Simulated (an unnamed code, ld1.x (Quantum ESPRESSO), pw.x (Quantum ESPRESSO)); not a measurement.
Rb (Z = 37): does the PAW potential hold in the solid?

ld1.x (Quantum ESPRESSO) 7.5 input, shortened:

```
&input
   title='Rb', zed=37., rel=1, dft='PBE', iswitch=3,
   config='[Kr] 4d0 5s0 5p0'
 /
 &inputp
   pseudotype=3, lpaw=.true., tm=.true., lloc=-1, rcloc=3.90,
   nlcc=.false.,
   which_augfun='BESSEL', rmatch_augfun=1.70
 /
6
4S  1  0   2.00   0.00  2.00  2.60  0.0
5S  2  0   0.00   0.00  2.00  2.60  0.0
4P  2  1   6.00   0.00  3.40  3.60  0.0
5P  3  1   0.00   0.00  3.40  3.60  0.0
4D  3  2   0.00   0.00  3.60  4.00  0.0
4D  3  2   0.00   0.90  3.60  4.00  0.0
 &test
   configts(1)='4s2 4p6 4d0 5s0 5p0'
 /
```

Atomic tests: cutoffs needed: 8 Ry and 10 Ry (the cutoffs (Ry, on a coarse ladder) from which the occupation-weighted sum of valence levels, in a spherical-Bessel basis at the reference potential, stays within 10 and 1 mRy of its value at 400 Ry); ghost test: no extra level below or beside the all-electron valence levels (s, p, d, f tested) (spherical-Bessel basis up to 400 Ry, 20 bohr box); configuration tests: test run stopped at test 1 of 7 (negative rho).

Crystal test: bcc Rb in pw.x 7.5, no spin, 8³ k-points, Fermi–Dirac smearing 0.01 Ry, cutoffs 40/320 Ry. The reference is all-electron LAPW (unnamed code) with the same functional, mesh and smearing; V0 and B0 come from Birch–Murnaghan fits to the pressures at five volumes. Errors are pseudo minus all-electron; Δ is the rms difference of the E(V) curves that follow from these fits, minima aligned, over ±6 % about the mean V0. Mesh and smearing are coarse, so the numbers serve the comparison and aren't converged zero-temperature values; the lattice is a test structure that the element need not adopt.

All-electron: a0 = 5.681 Å (V0 = 91.67 Å³/atom), B0 = 2.7 GPa.

Problem. How far does the potential miss the all-electron equation of state?

Solution. converged, but broken (pressure over 100 GPa off). The pressure does not cross zero within the volumes sampled, so no fit is given. The pseudo pressure rises with volume over part of the range, a mechanical instability. Atomic configuration tests: test run stopped at test 1 of 7 (negative rho). A pressure error of this size marks a broken potential; the numbers have no physical meaning.

```tsv
V (Å³/atom)	P all-electron (GPa)	P pseudo (GPa)
87.211	0.15	-852.36
89.506	0.07	-856.82
91.801	-0.00	-862.68
94.096	-0.07	-769.00
96.391	-0.12	-723.91
```

Problem. At the middle volume, how do free energy and pressure move when the wave cutoff is lowered (ecutrho held at 320 Ry)?

Solution.

```
cutoff (Ry)  shift of F (meV/atom)  shift of P (GPa)
         18             +1878302.2          -7057.55
         24              +645009.0          -2144.87
         32              +178381.4           -460.65
```

Input at the middle volume:

```
&control
  calculation='scf', prefix='x', pseudo_dir='./', outdir='./tmp', tstress=.true., disk_io='none'
/
&system
  ibrav=0, nat=1, ntyp=1, ecutwfc=40, ecutrho=320, nbnd=12,
  occupations='smearing', smearing='fd', degauss=0.01
/
&electrons
  conv_thr=1e-09, mixing_beta=0.4, electron_maxstep=70
/
ATOMIC_SPECIES
Rb 1.0 Rb.UPF
CELL_PARAMETERS angstrom
  -2.84181503 2.84181503 2.84181503
  2.84181503 -2.84181503 2.84181503
  2.84181503 2.84181503 -2.84181503
ATOMIC_POSITIONS crystal
Rb 0.0000 0.0000 0.0000
K_POINTS automatic
8 8 8 0 0 0
```

```bash
pw.x < Rb.scf.in > Rb.scf.out
```

Lines of the output:

```
Message from routine setup:
     using ibrav=0 with symmetry is DISCOURAGED, use correct ibrav instead
     lattice parameter (alat)  =       9.3015  a.u.
     unit-cell volume          =     619.5039 (a.u.)^3
     number of electrons       =         9.00
     number of Kohn-Sham states=           12
     kinetic-energy cutoff     =      40.0000  Ry
     charge density cutoff     =     320.0000  Ry
     scf convergence threshold =      1.0E-09
     Exchange-correlation= SLA  PW   PBX  PBC
     number of k points=    29  Fermi-Dirac smearing, width (Ry)=  0.0100
     negative rho (up, down):  4.516E-06 0.000E+00
     iteration #  1     ecut=    40.00 Ry     beta= 0.40
     negative rho (up, down):  9.470E+00 0.000E+00
     total energy              =    -279.61648208 Ry
     estimated scf accuracy    <     768.22960172 Ry
     iteration #  2     ecut=    40.00 Ry     beta= 0.40
     negative rho (up, down):  1.536E+02 0.000E+00
     total energy              =   12809.62743444 Ry
     estimated scf accuracy    <     653.05982729 Ry
     iteration #  3     ecut=    40.00 Ry     beta= 0.40
     c_bands:  2 eigenvalues not converged
     c_bands:  1 eigenvalues not converged
     negative rho (up, down):  4.405E+01 0.000E+00
     total energy              =   -1899.33121985 Ry
     estimated scf accuracy    <    6785.59357224 Ry
     iteration #  4     ecut=    40.00 Ry     beta= 0.40
     negative rho (up, down):  4.058E+01 0.000E+00
     total energy              =   -1902.73496971 Ry
     estimated scf accuracy    <       8.78712564 Ry
     iteration #  5     ecut=    40.00 Ry     beta= 0.40
     negative rho (up, down):  4.130E+01 0.000E+00
     total energy              =   -1901.03573692 Ry
     estimated scf accuracy    <      33.06575135 Ry
     iteration #  6     ecut=    40.00 Ry     beta= 0.40
     negative rho (up, down):  4.077E+01 0.000E+00
     total energy              =   -1902.36506784 Ry
     estimated scf accuracy    <      25.06771929 Ry
     iteration #  7     ecut=    40.00 Ry     beta= 0.40
     negative rho (up, down):  4.344E+01 0.000E+00
     total energy              =   -1897.61923228 Ry
     estimated scf accuracy    <      30.77159804 Ry
     iteration #  8     ecut=    40.00 Ry     beta= 0.40
     negative rho (up, down):  4.397E+01 0.000E+00
     total energy              =   -1897.17377904 Ry
     estimated scf accuracy    <       8.13239895 Ry
     [... 10 iterations left out ...]
     iteration # 19     ecut=    40.00 Ry     beta= 0.40
     negative rho (up, down):  4.628E+01 0.000E+00
     total energy              =   -1895.96327205 Ry
     estimated scf accuracy    <       0.00118350 Ry
     iteration # 20     ecut=    40.00 Ry     beta= 0.40
     negative rho (up, down):  4.629E+01 0.000E+00
     total energy              =   -1895.96125125 Ry
     estimated scf accuracy    <       0.00076950 Ry
     iteration # 21     ecut=    40.00 Ry     beta= 0.40
     negative rho (up, down):  4.626E+01 0.000E+00
     total energy              =   -1895.97023138 Ry
     estimated scf accuracy    <       0.00130884 Ry
     iteration # 22     ecut=    40.00 Ry     beta= 0.40
     negative rho (up, down):  4.626E+01 0.000E+00
     total energy              =   -1895.96909695 Ry
     estimated scf accuracy    <       0.00001115 Ry
     iteration # 23     ecut=    40.00 Ry     beta= 0.40
     negative rho (up, down):  4.626E+01 0.000E+00
     total energy              =   -1895.96907152 Ry
     estimated scf accuracy    <       0.00000480 Ry
     iteration # 24     ecut=    40.00 Ry     beta= 0.40
     negative rho (up, down):  4.626E+01 0.000E+00
     total energy              =   -1895.96916494 Ry
     estimated scf accuracy    <       0.00000128 Ry
     iteration # 25     ecut=    40.00 Ry     beta= 0.40
     negative rho (up, down):  4.626E+01 0.000E+00
     total energy              =   -1895.96912952 Ry
     estimated scf accuracy    <       0.00000001 Ry
     iteration # 26     ecut=    40.00 Ry     beta= 0.40
     negative rho (up, down):  4.626E+01 0.000E+00
     the Fermi energy is  -389.6709 ev
!    total energy              =   -1895.96914201 Ry
     estimated scf accuracy    <          5.3E-11 Ry
     smearing contrib. (-TS)   =      -0.00491746 Ry
     convergence has been achieved in  26 iterations
          total   stress  (Ry/bohr**3)                   (kbar)     P=    -8626.81
     Message from routine punch:
     Nothing written, as per user request (disk_io='none')
```

The run at the middle volume (29 k-points, 26 iterations) took about 1.9 min on one core of a shared host (Neoverse-N1, 64 threads, 124 GiB, load 56).
